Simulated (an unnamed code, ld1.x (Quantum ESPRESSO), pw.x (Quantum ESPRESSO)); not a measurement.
**Equation-of-state test of one ultrasoft potential (carbon (C))**

carbon, ultrasoft, made with ld1.x (Quantum ESPRESSO) 7.5 (PBE, scalar-relativistic). Core [He], reference 2s2 2p2. Waves: 2s (bound): rcut 1.20, rcutus 1.35 bohr; 2s channel at 4.05 Ry: rcut 1.20, rcutus 1.35 bohr; 2p (bound): rcut 1.20, rcutus 1.55 bohr; 2p channel at 0.45 Ry: rcut 1.20, rcutus 1.55 bohr; 3d channel at 0.05 Ry: rcut 1.25, rcutus 1.40 bohr; 3d channel at 2.65 Ry: rcut 1.25, rcutus 1.40 bohr. Local part: all-electron potential smoothed inside 1.55 bohr (lloc = -1). Core correction: none. Augmentation charge: PSQ, inside the norm-conserving radii.

Atomic tests: cutoffs needed: 25 Ry and 35 Ry (the cutoffs (Ry, on a coarse ladder) from which the occupation-weighted sum of valence levels, in a spherical-Bessel basis at the reference potential, stays within 10 and 1 mRy of its value at 400 Ry); ghost test: no extra level below or beside the all-electron valence levels (s, p, d, f tested) (spherical-Bessel basis up to 400 Ry, 20 bohr box); configuration tests: test run stopped at test 4 of 7 (negative rho), 1 before it not solved.

Crystal test: fcc C in pw.x 7.5, no spin, 18³ k-points, Fermi–Dirac smearing 0.01 Ry, cutoffs 45/540 Ry. The reference is all-electron LAPW (unnamed code) with the same functional, mesh and smearing; V0 and B0 come from Birch–Murnaghan fits to the pressures at five volumes. Errors are pseudo minus all-electron; Δ is the rms difference of the E(V) curves that follow from these fits, minima aligned, over ±6 % about the mean V0. Mesh and smearing are coarse, so the numbers serve the comparison and aren't converged zero-temperature values; the lattice is a test structure that the element need not adopt.

```tsv
V (Å³/atom)	P all-electron (GPa)	P pseudo (GPa)
7.083	5.44	37.72
7.270	1.19	30.91
7.456	-2.58	25.93
7.642	-5.94	20.33
7.829	-8.92	13.73
```

All-electron: a0 = 3.083 Å (V0 = 7.33 Å³/atom), B0 = 151.8 GPa.

Pseudopotential: mean pressure error (GPa): +27.88. The pressure does not cross zero within the volumes sampled, so no fit is given. This is a poor potential for the solid. Atomic configuration tests: test run stopped at test 4 of 7 (negative rho), 1 before it not solved.

Question: At the middle volume, how do free energy and pressure move when the wave cutoff is lowered (ecutrho held at 540 Ry)?

Answer:

| cutoff (Ry) | shift of F (meV/atom) | shift of P (GPa) |
| --- | --- | --- |
| 20 | +547.9 | -31.62 |
| 27 | +61.1 | -4.51 |
| 36 | +16.7 | +2.52 |

The run at the middle volume (195 k-points, 23 iterations) took about 19 s on one core of a shared host (Neoverse-V1, 32 threads, 247 GiB, load 16).
